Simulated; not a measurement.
Crystal: TiO.

```
Ti O
1.0
     3.00939    0.00000    0.00000
     0.00000    3.00939    0.00000
     0.00000    0.00000    3.68042
Ti O
1 1
Direct
  0.00000 0.00000 0.00000
  0.00000 0.00000 0.50000
```

The cell was built by a generator and needn't be a form met in nature.

- Program: an electronic-structure code
- Task: relaxation of cell and atoms
- Functional: RPBE
- Dispersion: D3(BJ)
- Potentials or basis: built-in PAW
- Cutoff: 420 eV (not typed: the program's choice for these potentials)
- k mesh: 9 × 9 × 7
- Occupations: fermi-dirac, width 0.05 eV
- Spin: no spin polarisation

At the start: volume 16.67 Å³/atom.

Problem. Where does the relaxation end?

Solution. It ends after 8 steps and the volume is 13.51 Å³/atom (-19.0 %); space group P4/mmm (No. 123, to 0.05 Å).

Step by step:
| step | energy change (eV) | largest force (eV/Å) | volume (Å³) |
| --- | --- | --- | --- |
| 1 | 0.0000 | 0.0000 | 33.33 |
| 2 | -0.2022 | 0.0000 | 30.02 |
| 3 | -0.2771 | 0.0000 | 26.85 |
| 4 | -0.2771 | 0.0000 | 27.17 |
| 5 | -0.2773 | 0.0000 | 27.11 |
| 6 | -0.2726 | 0.0000 | 27.11 |
| 7 | -0.2730 | 0.0000 | 27.01 |
| 8 | -0.2727 | 0.0000 | 27.01 |

Final structure:
```cif
data_structure
_symmetry_space_group_name_H-M 'P 1'
_symmetry_Int_Tables_number 1
_cell_length_a 2.7252
_cell_length_b 2.7252
_cell_length_c 3.6371
_cell_angle_alpha 90.000
_cell_angle_beta 90.000
_cell_angle_gamma 90.000
_cell_volume 27.01
loop_
_atom_site_label
_atom_site_type_symbol
_atom_site_fract_x
_atom_site_fract_y
_atom_site_fract_z
_atom_site_occupancy
Ti1 Ti 0.00000 0.00000 0.00000 1
O1 O 0.00000 0.00000 0.50000 1
```

Caveat: the volume moved by over 15 %; the plane-wave basis is chosen anew once the cell has moved, so the energies of steps on either side of that aren't comparable; the pressure holds a Pulay correction of +0.4 GPa for the finite cutoff; pairwise dispersion overbinds metals, which lowers pressure and volume; the PAW data sets come from PBE, with cores solved anew for the run's functional, which leaves a small shift of forces and pressure.

Timing: the RPBE+D3(BJ) cell relaxation behind this (2 atoms in its input) took 8.7 s (wall time) on 2 threads of Intel Xeon at 2.7 GHz, with a peak memory of 0.36 GiB. The command was `dft run input.yaml --threads 2 --pin off --max-ram 5632MiB --backend cpu --events-out ev --progress --plain --runs-dir out`. The host was shared, so the time is rough. The program was a development build.
